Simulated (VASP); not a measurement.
# CdSe: electron-phonon matrix elements along a path, 4 variants

CdSe, F-43m (no. 216), 2 atoms in the cell. PBE, electron-phonon matrix elements; PAW potentials Cd, Se (PBE set).

| Variation | Matrix elements (ELPH_DECOMPOSE) | Coupling from Gamma to X, over all modes and the final bands (meV) | Coupling from Gamma to L, over all modes and the final bands (meV) | Coupling from Gamma to K, over all modes and the final bands (meV) | Coupling from Gamma to W, over all modes and the final bands (meV) | Final bands summed | Time (s) |
|---|---|---|---|---|---|---|---|
| highest valence state at Gamma | VDPR | 388 | 432 | 386 | 377 | 9 | 461 |
| lowest conduction state at Gamma | VDPR | 148 | 158 | 148 | 132 | 4 | 461 |
| highest valence state at Gamma, pseudo matrix elements | VDQ | 316 | 345 | 313 | 307 | 9 | 461 |
| lowest conduction state at Gamma, pseudo matrix elements | VDQ | 123 | 147 | 126 | 122 | 4 | 460 |

Limits: Runs without spin-orbit coupling miss its shifts and splittings of the bands, which are large with heavy elements; the force constants come from a small supercell; values that sum over different numbers of final bands can't be compared.

## Input of the first row

INCAR.step1:
```
PREC = Accurate
ENCUT = 360
EDIFF = 1E-8
LREAL = F
LASPH = T
LWAVE = F
LCHARG = F
ALGO = Normal
NELM = 100
ISMEAR = 0
SIGMA = 0.01
EFERMI = MIDGAP
GGA = PE
IBRION = 2
ISIF = 3
NSW = 60
EDIFFG = -0.001
```

INCAR.step2, as INCAR.step1 but for:
```
- IBRION = 2
- ISIF = 3
- NSW = 60
- EDIFFG = -0.001
+ LEPSILON = T
```

INCAR.step3:
```
PREC = Accurate
ENCUT = 360
EDIFF = 1E-6
LREAL = F
LASPH = T
LWAVE = F
LCHARG = F
ALGO = Normal
NELM = 100
ISMEAR = 0
SIGMA = 0.01
EFERMI = MIDGAP
GGA = PE
IBRION = 6
NFREE = 2
POTIM = 0.015
NSW = 1
ELPH_POT_GENERATE = T
ELPH_POT_LATTICE = 0.0000000000 3.0950472211 3.0950472211 3.0950472211 0.0000000000 3.0950472211 3.0950472211 3.0950472211 0.0000000000
PHON_DIELECTRIC = 12.21347 0.00000 0.00000 0.00000 12.21347 0.00000 0.00000 0.00000 12.21347
PHON_BORN_CHARGES = 2.39832 0.00000 0.00000 0.00000 2.39832 0.00000 0.00000 0.00000 2.39832 -2.39832 0.00000 0.00000 0.00000 -2.39832 0.00000 0.00000 0.00000 -2.39832
KPAR = 2
```

INCAR.step4:
```
PREC = Accurate
ENCUT = 360
EDIFF = 1E-8
LREAL = F
LASPH = T
LWAVE = F
LCHARG = F
ALGO = Normal
NELM = 100
ISMEAR = 0
SIGMA = 0.01
EFERMI = MIDGAP
GGA = PE
ELPH_RUN = T
ELPH_DRIVER = MELS
ELPH_DECOMPOSE = VDPR
ELPH_SELFEN_IKPT = 1
ELPH_SELFEN_BAND_START = 1
ELPH_SELFEN_BAND_STOP = 9
ELPH_NBANDS = 9
ELPH_IGNORE_IMAG_PHONONS = T
```

KPOINTS.step1:
```
k-points
0
Gamma
  9 9 9
```

KPOINTS.step3:
```
Automatic mesh
0
Gamma
  2 2 2
  0 0 0
```

KPOINTS.step4:
```
k-points
0
Gamma
  6 6 6
```

KPOINTS_ELPH:
```
path GXWKGLUWLK,UX
11
line-mode
reciprocal
 0.0000000000  0.0000000000  0.0000000000  G
 0.5000000000  0.0000000000  0.5000000000  X

 0.5000000000  0.0000000000  0.5000000000  X
 0.5000000000  0.2500000000  0.7500000000  W

 0.5000000000  0.2500000000  0.7500000000  W
 0.3750000000  0.3750000000  0.7500000000  K

 0.3750000000  0.3750000000  0.7500000000  K
[... 10 lines left out ...]

 0.5000000000  0.2500000000  0.7500000000  W
 0.5000000000  0.5000000000  0.5000000000  L

 0.5000000000  0.5000000000  0.5000000000  L
 0.3750000000  0.3750000000  0.7500000000  K

 0.6250000000  0.2500000000  0.6250000000  U
 0.5000000000  0.0000000000  0.5000000000  X
```

POSCAR.step1:
```
CdSe
1.0
    0.0000000000      3.0702711986      3.0702711986
    3.0702711986      0.0000000000      3.0702711986
    3.0702711986      3.0702711986      0.0000000000
Cd Se
1 1
Direct
    0.0000000000      0.0000000000      0.0000000000
    0.2500000000      0.2500000000      0.2500000000
```

POSCAR.step2:
```
Cd Se
 1.0000000000000000
    -0.0000000000000000    3.0950472211113453    3.0950472211113453
     3.0950472211113453    0.0000000000000000    3.0950472211113453
     3.0950472211113453    3.0950472211113453    0.0000000000000000
 Cd  Se
   1   1
Direct
  0.0000000000000000  0.0000000000000000 -0.0000000000000000
  0.2500000000000000  0.2500000000000000  0.2500000000000000
```

POSCAR.step3:
```
Cd Se
 1.0000000000000000
     0.0000000000000000    6.1900944422226907    6.1900944422226907
     6.1900944422226907    0.0000000000000000    6.1900944422226907
     6.1900944422226907    6.1900944422226907    0.0000000000000000
 Cd  Se
   8   8
Direct
  0.0000000000000000  0.0000000000000000 -0.0000000000000000
  0.0000000000000001  0.0000000000000001  0.4999999999999999
  0.0000000000000000  0.4999999999999999 -0.0000000000000000
  0.0000000000000001  0.5000000000000000  0.4999999999999998
  0.4999999999999999  0.0000000000000000 -0.0000000000000000
  0.5000000000000000  0.0000000000000001  0.4999999999999998
  0.4999999999999999  0.4999999999999999 -0.0000000000000000
  0.5000000000000000  0.5000000000000000  0.4999999999999999
  0.1250000000000000  0.1250000000000000  0.1250000000000000
  0.1250000000000000  0.1250000000000000  0.6250000000000000
  0.1250000000000000  0.6250000000000000  0.1250000000000000
  0.1250000000000000  0.6250000000000000  0.6250000000000000
  0.6250000000000000  0.1250000000000000  0.1250000000000000
  0.6250000000000000  0.1250000000000000  0.6250000000000000
  0.6250000000000000  0.6250000000000000  0.1250000000000000
  0.6250000000000000  0.6250000000000000  0.6250000000000000
```

Commands (each step's output is kept before the next begins):
```
cat potpaw_PBE.64/Cd/POTCAR potpaw_PBE.64/Se/POTCAR > POTCAR
cp INCAR.step1 INCAR
cp KPOINTS.step1 KPOINTS
cp POSCAR.step1 POSCAR
mpirun -np 4 vasp_std > vasp.out
cp CONTCAR POSCAR
cp INCAR.step2 INCAR
cp POSCAR.step2 POSCAR
mpirun -np 4 vasp_std > vasp.out
cp INCAR.step3 INCAR
cp KPOINTS.step3 KPOINTS
cp POSCAR.step3 POSCAR
mpirun -np 4 vasp_std > vasp.out
cp CONTCAR_ELPH POSCAR
cp INCAR.step4 INCAR
cp KPOINTS.step4 KPOINTS
mpirun -np 4 vasp_std > vasp.out
```

Changes of the last row against the first:
```
(step 4)
- ELPH_DECOMPOSE = VDPR
- ELPH_SELFEN_BAND_STOP = 9
- ELPH_NBANDS = 9
+ ELPH_DECOMPOSE = VDQ
+ ELPH_SELFEN_BAND_STOP = 13
+ ELPH_NBANDS = 13
```

VASP 6.6.1 took 461 s on 4 cores (Intel Xeon Platinum 8488C (Sapphire Rapids)), a shared host.
